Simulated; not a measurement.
# Two self-consistent states of CoN, rocksalt type, part 2 of 2

Aim: solve CoN, rocksalt type (a borrowed structure type, volume estimated) from each of its saved states, at one geometry and mesh, and see which is lowest and how they differ.

DFT, PBE, with U_eff = 4.75 eV on atom 1 d, plane waves, PAW.

## (4) State B: the run

input.yaml reads:

```yaml
crystal:
  lattice:
    - [0.0, 2.01979432, 2.01979432]
    - [2.01979432, 0.0, 2.01979432]
    - [2.01979432, 2.01979432, 0.0]
  atoms:
    - { symbol: Co, position: [0.0, 0.0, 0.0], spin: 4.0 }
    - { symbol: "N", position: [0.5, 0.5, 0.5] }
  symmetry: { detect: false, time_reversal: true }
kpoints:
  mp_grid: { grid: [10, 10, 10], shift: [0, 0, 0] }
magnetization:
  spin_polarized: true
scf:
  occupations: { method: gaussian, width: 0.0183 }
  lower_state_search: "off"
  max_iter: 200
hamiltonian:
  pseudopotentials: { kind: paw }
  xc: pbe
  hubbard:
    projectors: all-electron-ortho-atomic
    sites: [{ species: Co, l: d, u_eff: 4.75 }]
basis:
  ecutwfc: 420
  fft_grid_basis: typed
output:
  forces: true
  stress: true
  eigenvalues: true
  bader: true
  populations: true
  elf: true
  write_potential: true
  volumetric_format: npy
  dos:
    e_range: [-12, 8]
    de: 0.05
    projected: { site_lists: { Co: [Co], "N": ["N"] } }
checkpoint:
  read: saved_state
```

Log:

```text
Warning: checkpoint.read: basis.xc_grid differs: saved 1, current 2 (points along each axis for each point of the dense box; where the key is left out runs that use forces, runs that use the stress, dielectric runs by a finite field, finite-displacement phonons, runs of phonons.displacement_patterns under a GGA or a meta-GGA, phonons by method: dfpt, dielectric runs by the response, runs on support functions, runs on PAW files under a meta-GGA or a hybrid on one, runs at kind: all_electron or under a hybrid on a GGA, runs under a text's formulas of a gradient, and runs on PAW files that evaluate rPW86 or Becke's exchange or LYP's correlation can take a finer level, which can go by the root key accuracy; a number is taken as typed: the saved number, typed, holds this deck to the state's level, where the deck is accepted there); the SCF iterates at this deck's level from the saved density; a trajectory continued from that state goes on on another energy surface; basis.xc_grid: 1, typed and accepted, keeps it on the saved one
Warning: RAYON_NUM_THREADS=1 ignored (pool sized by the plan → 1); use --threads N
Co: projections on atomic orbitals take those of the free atom [Ne] 3s2 3p6 3d7 4s2, of charge +0.00 (hamiltonian.pseudopotentials.projection_atoms); the dataset's partial waves leave at most 1.4e-6 of an orbital's norm unspanned inside its sphere
N: projections on atomic orbitals take those of the free atom [He] 2s2 2p3, of charge +0.00 (hamiltonian.pseudopotentials.projection_atoms); the dataset's partial waves leave at most 9.3e-9 of an orbital's norm unspanned inside its sphere
Engine: dft, x86_64-unknown-linux-gnu
Pseudopotentials: kind: paw
Pseudopotential: Co, paw, valence charge 17, recommended cutoff 420 eV (normal), Co.paw
Pseudopotential: N, paw, valence charge 5, recommended cutoff 420 eV (normal), N.paw
Functional definition: PBE
  parameter kappa = 0.804
  parameter beta = 0.06672455060314922
  exchange = pbe_x(kappa = kappa, mu = beta*pi^2/3)
  correlation = pbe_c(beta = beta)
Crystal: 2 atoms, lattice volume = 16.480 Å³
Basis set: ecut = 420 eV, 331 PW (Γ), exchange–correlation on 40×40×40 points (8 copies of the dense FFT grid, shifted against one another)
Bands: 17, of which v1, the nominal top of the filled ones, is band 11 counted from 1 (10 counted from 0)
Symmetry: 1 space group operations
k-points: 504 of 1000 (time reversal used)
Non-local potential: Co, projectors of the file, l = 0: 3, l = 1: 2, l = 2: 3, l = 3: 1
Non-local potential: N, projectors of the file, l = 0: 2, l = 1: 2, l = 2: 1
PAW form: soft (Blöchl's): semilocal exchange-correlation on the pseudo side does not see the compensation charge
PAW one-centre angular grid: Co, 590 points (default); XC on 64 Gauss nodes
PAW one-centre angular grid: N, 110 points (default); XC on 64 Gauss nodes
Initial density: read from a saved state, or passed on in memory by an earlier SCF of this step, an earlier step, the calling program or the single point that the run made first
Starting moments: Σ|m| = 4 μB on 1 of 2 sites; this step starts from the density that it was given
Initial wavefunctions: pseudopotential atomic-orbital guess
Functional: x = pbe(κ = 0.804, μ = 0.2195149727645171), c = pbe(β = 0.06672455060314922)
iter 1 solved again at ethr=1.85e-4 eV; its pass at ethr=3.10e-3 eV (dr2=4.07e-2 eV) is discarded
SCF iter   1: F=—  HF=-5505.581013 eV  |F-HF|=—  |Δ(HF+E_count)|=         —  Δρ=4.93e-2 (↑4.93e-2 ↓4.28e-2)  dr2=4.07e-2  dr2_m=1.83e-1  M=-0.009 μB ∫|m|=0.386 μB  β_m=0.30  ethr=1.85e-4  ⟨swp⟩=1.0  Hψ=98889  notcnv=0
preconditioner: auto → none  [metal: Δε(μ)=0.002 eV  Ē_g=15.463 eV  σ=0.018 eV  W_gap=0.08  n_scr=8 (ndim 8)  ℏωp=34.2 eV  f_vac=0.001  D(μ)=1.34/eV (n_scr^D=14)]
SCF iter   2: F=—  HF=-5505.899750 eV  |F-HF|=—  |Δ(HF+E_count)|=   3.19e-1  Δρ=3.46e-2 (↑3.46e-2 ↓3.01e-2)  dr2=1.94e-2  dr2_m=9.19e-2  M=-0.016 μB ∫|m|=0.381 μB  β_m=0.30  ethr=1.85e-4  ⟨swp⟩=2.6  Hψ=29665  notcnv=0
SCF iter   3: F=—  HF=-5506.173243 eV  |F-HF|=—  |Δ(HF+E_count)|=   2.73e-1  Δρ=2.15e-2 (↑2.15e-2 ↓1.76e-2)  dr2=1.82e-2  dr2_m=4.57e-2  M=-0.004 μB ∫|m|=0.368 μB  β_m=0.30  ethr=8.82e-5  ⟨swp⟩=2.3  Hψ=30079  notcnv=0
SCF iter   4: F=—  HF=-5506.282367 eV  |F-HF|=—  |Δ(HF+E_count)|=   1.09e-1  Δρ=1.29e-2 (↑1.29e-2 ↓1.23e-2)  dr2=9.12e-4  dr2_m=2.32e-2  M=-0.016 μB ∫|m|=0.366 μB  β_m=0.30  ethr=8.28e-5  ⟨swp⟩=3.0  Hψ=30219  notcnv=0
SCF iter   5: F=—  HF=-5506.336542 eV  |F-HF|=—  |Δ(HF+E_count)|=   5.42e-2  Δρ=8.82e-3 (↑8.81e-3 ↓8.82e-3)  dr2=1.61e-5  dr2_m=1.17e-2  M=-0.016 μB ∫|m|=0.361 μB  β_m=0.30  ethr=4.15e-6  ⟨swp⟩=2.3  Hψ=34236  notcnv=0  defer=14
SCF iter   6: F=—  HF=-5506.363546 eV  |F-HF|=—  |Δ(HF+E_count)|=   2.70e-2  Δρ=6.36e-3 (↑6.36e-3 ↓6.24e-3)  dr2=2.12e-5  dr2_m=5.99e-3  M=-0.016 μB ∫|m|=0.357 μB  β_m=0.30  ethr=7.31e-8  ⟨swp⟩=2.0  Hψ=34318  notcnv=0  defer=15
SCF iter   7: F=—  HF=-5506.377309 eV  |F-HF|=—  |Δ(HF+E_count)|=   1.38e-2  Δρ=4.55e-3 (↑4.55e-3 ↓4.51e-3)  dr2=8.06e-6  dr2_m=3.10e-3  M=-0.016 μB ∫|m|=0.353 μB  β_m=0.30  ethr=7.31e-8  ⟨swp⟩=2.0  Hψ=34242  notcnv=0  defer=15
SCF iter   8: F=—  HF=-5506.384257 eV  |F-HF|=—  |Δ(HF+E_count)|=   6.95e-3  Δρ=3.31e-3 (↑3.28e-3 ↓3.31e-3)  dr2=1.92e-6  dr2_m=1.64e-3  M=-0.016 μB ∫|m|=0.350 μB  β_m=0.30  ethr=3.66e-8  ⟨swp⟩=2.0  Hψ=34263  notcnv=0  defer=18
SCF iter   9: F=—  HF=-5506.387778 eV  |F-HF|=—  |Δ(HF+E_count)|=   3.52e-3  Δρ=2.46e-3 (↑2.43e-3 ↓2.46e-3)  dr2=1.44e-6  dr2_m=9.04e-4  M=-0.016 μB ∫|m|=0.347 μB  β_m=0.30  ethr=8.73e-9  ⟨swp⟩=2.0  Hψ=34267  notcnv=0  defer=22
SCF iter  10: F=—  HF=-5506.389568 eV  |F-HF|=—  |Δ(HF+E_count)|=   1.79e-3  Δρ=1.87e-3 (↑1.87e-3 ↓1.86e-3)  dr2=1.11e-7  dr2_m=5.24e-4  M=-0.016 μB ∫|m|=0.343 μB  β_m=0.30  ethr=6.54e-9  ⟨swp⟩=2.0  Hψ=34228  notcnv=0  defer=22
SCF iter  11: F=—  HF=-5506.390485 eV  |F-HF|=—  |Δ(HF+E_count)|=   9.17e-4  Δρ=1.47e-3 (↑1.47e-3 ↓1.46e-3)  dr2=3.75e-8  dr2_m=3.25e-4  M=-0.016 μB ∫|m|=0.340 μB  β_m=0.30  ethr=4.55e-10  ⟨swp⟩=11.0  Hψ=129052  notcnv=0
Mixer restart at iter 11: flushing history
spin-set hold released at iteration 11 (site moments contracting): the magnetisation degrees of freedom join the quasi-Newton model from the next iteration; the mixer history was flushed
SCF iter  12: F=—  HF=-5506.390963 eV  |F-HF|=—  |Δ(HF+E_count)|=   4.77e-4  Δρ=1.20e-3 (↑1.20e-3 ↓1.20e-3)  dr2=3.13e-8  dr2_m=2.18e-4  M=-0.016 μB ∫|m|=0.337 μB  β_m=0.44  ethr=1.70e-10  ⟨swp⟩=10.8  Hψ=119811  notcnv=0
SCF iter  13: F=—  HF=-5506.391536 eV  |F-HF|=—  |Δ(HF+E_count)|=   5.73e-4  Δρ=7.35e-4 (↑7.35e-4 ↓6.82e-4)  dr2=3.54e-7  dr2_m=7.58e-5  M=-0.016 μB ∫|m|=0.325 μB  β_m=0.27  ethr=1.42e-10  ⟨swp⟩=11.1  Hψ=143628  notcnv=0
SCF iter  14: F=—  HF=-5506.391708 eV  |F-HF|=—  |Δ(HF+E_count)|=   1.72e-4  Δρ=1.25e-3 (↑2.37e-4 ↓1.25e-3)  dr2=1.90e-4  dr2_m=6.62e-5  M=-0.021 μB ∫|m|=0.307 μB  β_m=0.08  ethr=1.42e-10  ⟨swp⟩=3.6  Hψ=42115  notcnv=0  defer=3  recentre
SCF iter  15: F=—  HF=-5506.391635 eV  |F-HF|=—  |Δ(HF+E_count)|=   7.28e-5  Δρ=6.03e-4 (↑5.84e-4 ↓6.03e-4)  dr2=8.51e-8  dr2_m=5.33e-5  M=-0.018 μB ∫|m|=0.313 μB  β_m=0.15  ethr=1.42e-10  ⟨swp⟩=6.0  Hψ=114938  notcnv=0
SCF iter  16: F=—  HF=-5506.391790 eV  |F-HF|=—  |Δ(HF+E_count)|=   1.54e-4  Δρ=1.09e-3 (↑3.96e-4 ↓1.09e-3)  dr2=8.76e-5  dr2_m=7.51e-5  M=-0.024 μB ∫|m|=0.294 μB  β_m=0.19  ethr=1.42e-10  ⟨swp⟩=11.0  Hψ=142928  notcnv=0  recentre
SCF iter  17: F=—  HF=-5506.391876 eV  |F-HF|=—  |Δ(HF+E_count)|=   8.62e-5  Δρ=1.28e-3 (↑5.56e-4 ↓1.28e-3)  dr2=1.88e-4  dr2_m=9.49e-5  M=-0.026 μB ∫|m|=0.285 μB  β_m=0.24  ethr=1.42e-10  ⟨swp⟩=3.5  Hψ=39237  notcnv=0
SCF iter  18: F=—  HF=-5506.392012 eV  |F-HF|=—  |Δ(HF+E_count)|=   1.36e-4  Δρ=9.01e-4 (↑5.78e-4 ↓9.01e-4)  dr2=9.79e-5  dr2_m=5.98e-5  M=-0.028 μB ∫|m|=0.260 μB  β_m=0.21  ethr=1.42e-10  ⟨swp⟩=4.0  Hψ=43956  notcnv=0  defer=3
SCF iter  19: F=—  HF=-5506.392012 eV  |F-HF|=—  |Δ(HF+E_count)|=   1.94e-7  Δρ=8.91e-4 (↑5.19e-4 ↓8.91e-4)  dr2=9.60e-5  dr2_m=5.41e-5  M=-0.028 μB ∫|m|=0.262 μB  β_m=0.34  ethr=1.42e-10  ⟨swp⟩=2.6  Hψ=30466  notcnv=0  defer=3
SCF iter  20: F=—  HF=-5506.392058 eV  |F-HF|=—  |Δ(HF+E_count)|=   4.69e-5  Δρ=4.50e-4 (↑2.50e-4 ↓4.50e-4)  dr2=2.87e-5  dr2_m=1.21e-5  M=-0.028 μB ∫|m|=0.250 μB  β_m=0.64  ethr=1.42e-10  ⟨swp⟩=3.0  Hψ=38136  notcnv=0  defer=3
SCF iter  21: F=—  HF=-5506.392073 eV  |F-HF|=—  |Δ(HF+E_count)|=   1.46e-5  Δρ=4.92e-5 (↑1.42e-5 ↓4.92e-5)  dr2=1.75e-7  dr2_m=1.30e-7  M=-0.028 μB ∫|m|=0.240 μB  β_m=0.61  ethr=1.42e-10  ⟨swp⟩=3.0  Hψ=38383  notcnv=0  defer=4
iter 22 did not close the SCF: its close was put off for a magnetic moment that had not settled (scf_convergence_deferred on its scf_iter line)
SCF iter  22: F=-5506.392073 eV  HF=-5506.392073 eV  |F-HF|=1.97e-9  |Δ(HF+E_count)|=   3.13e-7  Δρ=6.05e-6 (↑4.70e-6 ↓6.05e-6)  dr2=3.01e-9  dr2_m=3.32e-9  M=-0.028 μB ∫|m|=0.238 μB  β_m=0.74  ethr=1.42e-10  ⟨swp⟩=8.4  Hψ=103187  notcnv=0
iter 23 did not close the SCF: its close was put off for a magnetic moment that had not settled (scf_convergence_deferred on its scf_iter line)
SCF iter  23: F=-5506.392073 eV  HF=-5506.392073 eV  |F-HF|=7.71e-10  |Δ(HF+E_count)|=   4.29e-9  Δρ=2.31e-6 (↑2.31e-6 ↓2.04e-6)  dr2=3.08e-10  dr2_m=6.17e-10  M=-0.028 μB ∫|m|=0.238 μB  β_m=0.87  ethr=1.37e-11  ⟨swp⟩=4.1  Hψ=78805  notcnv=0
iter 24 did not close the SCF: its close was put off for a magnetic moment that had not settled (scf_convergence_deferred on its scf_iter line)
SCF iter  24: F=-5506.392073 eV  HF=-5506.392073 eV  |F-HF|=1.55e-10  |Δ(HF+E_count)|=   1.96e-9  Δρ=1.28e-6 (↑1.12e-6 ↓1.28e-6)  dr2=1.46e-10  dr2_m=1.68e-10  M=-0.028 μB ∫|m|=0.238 μB  β_m=0.94  ethr=1.40e-12  ⟨swp⟩=4.0  Hψ=76946  notcnv=0
SCF iter  25: F=-5506.392073 eV  HF=-5506.392073 eV  |F-HF|=2.31e-9  |Δ(HF+E_count)|=   1.55e-9  Δρ=2.56e-6 (↑2.35e-6 ↓2.56e-6)  dr2=2.68e-9  dr2_m=5.40e-11  M=-0.028 μB ∫|m|=0.238 μB  ethr=1.00e-12  ⟨swp⟩=4.0  Hψ=77610  notcnv=0
SCF 1 converged in 25 iterations: F = -5506.392073 eV  dr2 = 2.68e-9
SCF converged after 25 iterations
Magnetization: -0.0280 μB (10.9860 up, 11.0140 down)
Absolute magnetization: 0.2394 μB (∫|ρ↑−ρ↓|, with the PAW one-centre terms)
Spin contamination: 0.0248 ħ² per cell (⟨S²⟩ above its minimum at these occupations)
Per-site moments (μB) at R_I (Å): [(0.09958723972970794, 0.8331651569999999), (-0.1175975630697597, 0.8331651569999999)]
Free energy (F): -5506.392073 eV
Harris-Foulkes:  -5506.392073 eV  (|F-HF|=2.31e-9)
Internal energy: -5506.391934 eV  (E = F + TS)
E sigma→0 (E₀):  -5506.392004 eV
Entropy (-TS):   -0.000139 eV (-0.070 meV/atom)
Fermi energy:    16.108445 eV
--- Per-component energies (eV) ---
  E_band       = -252.573513
  E_kinetic    = 580.127665
  E_local      = -3135.356459  (includes V_loc(G=0)·N_el)
  E_nonlocal   = 502.764663
  E_hartree    = 1298.763608
  E_xc         = -217.665388
  E_vxc        = -279.777398  (∫ρ·V_xc dr)
  E_hubbard    = 2.430649  (on-site DFT+U / exact-exchange correction)
  E_vhub       = -12.993831  (the Hubbard potential's part of the band-sum identity)
  E_paw        = -1641.369618  (= ΣΔE_a)
  E_vpaw       = -504.862462  (= ΣTr[D̂ρ^β])
  E_aug_tail   = 0.000205  (compensation charges beyond the density's cutoff)
  E_ewald      = -2896.087260
  E_smearing   = -0.000139  (= −TS)
  E_closure    = 0.000000  (closes the sum)
  Σ components = -5506.392073   (vs F -5506.392073, Δ=0.00e0)
--- Forces (eV/Å), atoms counted from 1 ---
  atom   1  Co     0.00000000     0.00000000     0.00000000
  atom   2  N     -0.00000000    -0.00000000    -0.00000000
  max |Σ_I F_I| component: 1.55e-10 eV/Å
--- Stress (GPa, compression-positive) ---
       -3.519085      -0.000012      -0.000017
       -0.000014      -3.519030      -0.000015
       -0.000017      -0.000015      -3.519027
  P = ⅓ Tr σ = -3.5190 GPa (-35.190 kbar)
--- Band table (eV; the first three rows and the last of 1008) ---
  k-point 0 ↑: bands = ["-78.5500", "-41.8084", "-41.8084", "-41.8084", "-0.6732", "12.3654", "12.3654", "12.3654", "15.3273", "15.3273", "16.0344", "16.0344", "16.0344", "23.6479", "34.4855", "36.4768", "36.4768"]
  k-point 1 ↑: bands = ["-78.5491", "-41.8162", "-41.8094", "-41.8093", "-0.4754", "12.1045", "12.3823", "12.3823", "14.5134", "14.5134", "15.6437", "17.0034", "17.0034", "24.1971", "33.0002", "36.2809", "36.2809"]
  k-point 2 ↑: bands = ["-78.5469", "-41.8365", "-41.8119", "-41.8119", "0.0899", "11.2207", "12.2948", "12.2949", "13.8328", "13.8329", "15.0640", "18.2382", "18.2382", "25.2167", "31.1604", "35.1508", "35.1508"]
  k-point 503 ↓: bands = ["-78.4087", "-41.7578", "-41.6867", "-41.6867", "2.0382", "7.8614", "11.5009", "11.5009", "14.0649", "14.0649", "14.9620", "20.5494", "20.5494", "24.3798", "31.2497", "31.6342", "31.6342"]
Occupation matrices written to <dir>
--- Löwdin populations: 2 sites ---
  site symbol       q [e]    m [muB]
     0     Co     16.0613     0.1207
     1      N      5.8556    -0.1493
  spilling = 0.003775 (of n_electrons = 22.000000)
--- Bader charges: 2 sites ---
  site symbol  charge [e]  shift [e]    m [muB]
     0     Co      1.1549     0.0004     0.1037
     1      N     -1.1549     0.0004    -0.1317
  estimated error of the sums over rays = 3.7e-4 e
```

Wall time 1.9 min (1 thread of an x86-64 CPU, shared host); peak memory 0.64 GiB.

## (5) What state B looks like

States per cell by energy window, from dos.tsv and pdos.tsv (tetrahedra; eV from the Fermi level):

| from | to | total | Co d | N p |
| --- | --- | --- | --- | --- |
| -8.0 | -7.0 | 0.35 | 0.13 | 0.18 |
| -7.0 | -6.0 | 1.07 | 0.38 | 0.58 |
| -6.0 | -5.0 | 1.57 | 0.83 | 0.67 |
| -5.0 | -4.0 | 1.64 | 1.07 | 0.55 |
| -4.0 | -3.0 | 1.64 | 1.05 | 0.57 |
| -3.0 | -2.0 | 1.96 | 1.64 | 0.30 |
| -2.0 | -1.0 | 2.90 | 2.00 | 0.82 |
| -1.0 | 0.0 | 0.87 | 0.35 | 0.48 |
| 0.0 | 1.0 | 0.34 | 0.22 | 0.11 |
| 1.0 | 2.0 | 1.18 | 0.80 | 0.28 |
| 2.0 | 3.0 | 1.22 | 0.72 | 0.39 |
| 3.0 | 4.0 | 1.06 | 0.53 | 0.47 |
| 4.0 | 5.0 | 0.20 | 0.10 | 0.10 |

Gathered by element (positive charge: electrons given up): Löwdin charges also hold the electrons that the projection spills.

| element | atoms | Bader charge (e) | Bader volume (Å³) | Löwdin charge (e) | Bader moment, size (μB) |
| --- | --- | --- | --- | --- | --- |
| Co | 1 | +1.15 | 7.6 | +0.94 | 0.10 |
| N | 1 | -1.15 | 8.8 | -0.86 | 0.13 |

Eigenvalues of the corrected shells' occupation matrices:

| atom | shell | spin | eigenvalues |
| --- | --- | --- | --- |
| Co1 | d | up | 0.43 0.43 0.99 0.99 0.99 |
| Co1 | d | down | 0.36 0.36 0.99 0.99 0.99 |

## (6) The states side by side

What follows sums up all 2 parts.

| state | free energy (meV/atom) | largest site moment (μB) | size of the net moment (μB/cell) | gap (eV) | pressure (GPa) | largest force (eV/Å) | SCF cycles |
| --- | --- | --- | --- | --- | --- | --- | --- |
| A | 0.0 | 2.06 | 2.00 | half-metal | 31.4 | 0.00 | 19 |
| B | 31.5 | 0.12 | 0.03 | metal | -3.5 | 0.00 | 25 |

State A wins by 31.5 meV per atom over B. They differ in kind: A is a half-metal, B is a metal. At the same volume their pressures differ by 34.9 GPa, the state with the larger moments having the higher pressure, so it wants the larger volume. Every run converged, so convergence alone does not show that a state is the lowest.
